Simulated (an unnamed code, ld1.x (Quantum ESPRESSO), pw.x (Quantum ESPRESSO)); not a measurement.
## Cu: does the ultrasoft potential hold in the solid?

ld1.x (Quantum ESPRESSO) 7.5 input, shortened:

```
&input
   title='Cu', zed=29., rel=1, dft='PBE', iswitch=3,
   config='[Ar] 3d10 4s1 4p0'
 /
 &inputp
   pseudotype=3, tm=.true., lloc=-1, rcloc=2.10,
   nlcc=.true., new_core_ps=.true., rcore=1.35,
   which_augfun='PSQ', rmatch_augfun_nc=.true.
 /
6
4S  1  0   1.00   0.00  2.50  2.65  0.0
4S  1  0   0.00   0.95  2.50  2.65  0.0
4P  2  1   0.00   0.00  2.60  3.50  0.0
4P  2  1   0.00   0.30  2.60  3.50  0.0
3D  3  2  10.00   0.00  1.10  1.30  0.0
3D  3  2   0.00   1.15  1.10  1.30  0.0
 &test
   configts(1)='3d10 4s1 4p0'
 /
```

Atomic tests: cutoffs needed: 70 Ry and 120 Ry (the cutoffs (Ry, on a coarse ladder) from which the occupation-weighted sum of valence levels, in a spherical-Bessel basis at the reference potential, stays within 10 and 1 mRy of its value at 400 Ry); ghost test: no extra level below or beside the all-electron valence levels (s, p, d, f tested) (spherical-Bessel basis up to 400 Ry, 20 bohr box); configuration tests: 1 of 7 tests not solved or not reliable.

Crystal test: sc Cu in pw.x 7.5, no spin, 14³ k-points, Fermi–Dirac smearing 0.01 Ry, cutoffs 145/900 Ry. The reference is all-electron LAPW (unnamed code) with the same functional, mesh and smearing; V0 and B0 come from Birch–Murnaghan fits to the pressures at five volumes. Errors are pseudo minus all-electron; Δ is the rms difference of the E(V) curves that follow from these fits, minima aligned, over ±6 % about the mean V0. Mesh and smearing are coarse, so the numbers serve the comparison and aren't converged zero-temperature values; the lattice is a test structure that the element need not adopt.

All-electron: a0 = 2.407 Å (V0 = 13.94 Å³/atom), B0 = 102.4 GPa.

Task: How far does the potential miss the all-electron equation of state?

Result: mean pressure error (GPa): +13.98. The pressure does not cross zero within the volumes sampled, so no fit is given. The largest radius (3.50 bohr) exceeds half the bond length (2.28 bohr), so the spheres overlap, which is one possible source of error among others. This is a poor potential for the solid. Atomic configuration tests: 1 of 7 tests not solved or not reliable.

```tsv
V (Å³/atom)	P all-electron (GPa)	P pseudo (GPa)
13.289	5.56	21.18
13.638	2.40	17.51
13.988	-0.32	13.93
14.338	-2.66	10.43
14.687	-4.67	7.16
```

Task: At the middle volume, how do free energy and pressure move when the wave cutoff is lowered (ecutrho held at 900 Ry)?

Result:

```csv
cutoff (Ry),shift of F (meV/atom),shift of P (GPa)
65,+136.3,-4.78
87,+71.7,-2.94
116,+5.0,+0.29
```

Input at the middle volume:

```
&control
  calculation='scf', prefix='x', pseudo_dir='./', outdir='./tmp', tstress=.true., disk_io='none'
/
&system
  ibrav=0, nat=1, ntyp=1, ecutwfc=145, ecutrho=900, nbnd=13,
  occupations='smearing', smearing='fd', degauss=0.01
/
&electrons
  conv_thr=1e-09, mixing_beta=0.4, electron_maxstep=70
/
ATOMIC_SPECIES
Cu 1.0 Cu.UPF
CELL_PARAMETERS angstrom
  2.40945346 0.00000000 0.00000000
  0.00000000 2.40945346 0.00000000
  0.00000000 0.00000000 2.40945346
ATOMIC_POSITIONS crystal
Cu 0.0000 0.0000 0.0000
K_POINTS automatic
14 14 14 0 0 0
```

```bash
pw.x < Cu.scf.in > Cu.scf.out
```

Lines of the output:

```
Message from routine setup:
     using ibrav=0 with symmetry is DISCOURAGED, use correct ibrav instead
     lattice parameter (alat)  =       4.5532  a.u.
     unit-cell volume          =      94.3957 (a.u.)^3
     number of electrons       =        11.00
     number of Kohn-Sham states=           13
     kinetic-energy cutoff     =     145.0000  Ry
     charge density cutoff     =     900.0000  Ry
     scf convergence threshold =      1.0E-09
     Exchange-correlation= PBE
     number of k points=   120  Fermi-Dirac smearing, width (Ry)=  0.0100
     iteration #  1     ecut=   145.00 Ry     beta= 0.40
     total energy              =    -110.59945873 Ry
     estimated scf accuracy    <       0.33820061 Ry
     iteration #  2     ecut=   145.00 Ry     beta= 0.40
     total energy              =    -110.69794549 Ry
     estimated scf accuracy    <       0.28318056 Ry
     iteration #  3     ecut=   145.00 Ry     beta= 0.40
     total energy              =    -110.73265819 Ry
     estimated scf accuracy    <       0.00281088 Ry
     iteration #  4     ecut=   145.00 Ry     beta= 0.40
     total energy              =    -110.73316128 Ry
     estimated scf accuracy    <       0.00121470 Ry
     iteration #  5     ecut=   145.00 Ry     beta= 0.40
     total energy              =    -110.73340919 Ry
     estimated scf accuracy    <       0.00040347 Ry
     iteration #  6     ecut=   145.00 Ry     beta= 0.40
     total energy              =    -110.73350066 Ry
     estimated scf accuracy    <       0.00008733 Ry
     iteration #  7     ecut=   145.00 Ry     beta= 0.40
     total energy              =    -110.73351980 Ry
     estimated scf accuracy    <       0.00000697 Ry
     iteration #  8     ecut=   145.00 Ry     beta= 0.40
     total energy              =    -110.73352075 Ry
     estimated scf accuracy    <       0.00000005 Ry
     iteration #  9     ecut=   145.00 Ry     beta= 0.40
     the Fermi energy is     9.8172 ev
!    total energy              =    -110.73352076 Ry
     estimated scf accuracy    <          2.8E-10 Ry
     smearing contrib. (-TS)   =      -0.00126243 Ry
     The total energy is F=E-TS. E is the sum of the following terms:
     one-electron contribution =     -40.58861277 Ry
     hartree contribution      =      35.16111579 Ry
     xc contribution           =     -29.90450308 Ry
     ewald contribution        =     -75.40025827 Ry
     convergence has been achieved in   9 iterations
          total   stress  (Ry/bohr**3)                   (kbar)     P=      139.33
     Message from routine punch:
     Nothing written, as per user request (disk_io='none')
```

The run at the middle volume (120 k-points, 9 iterations) took about 50 s on one core of a shared host (Neoverse-V1, 64 threads, 495 GiB, load 28).
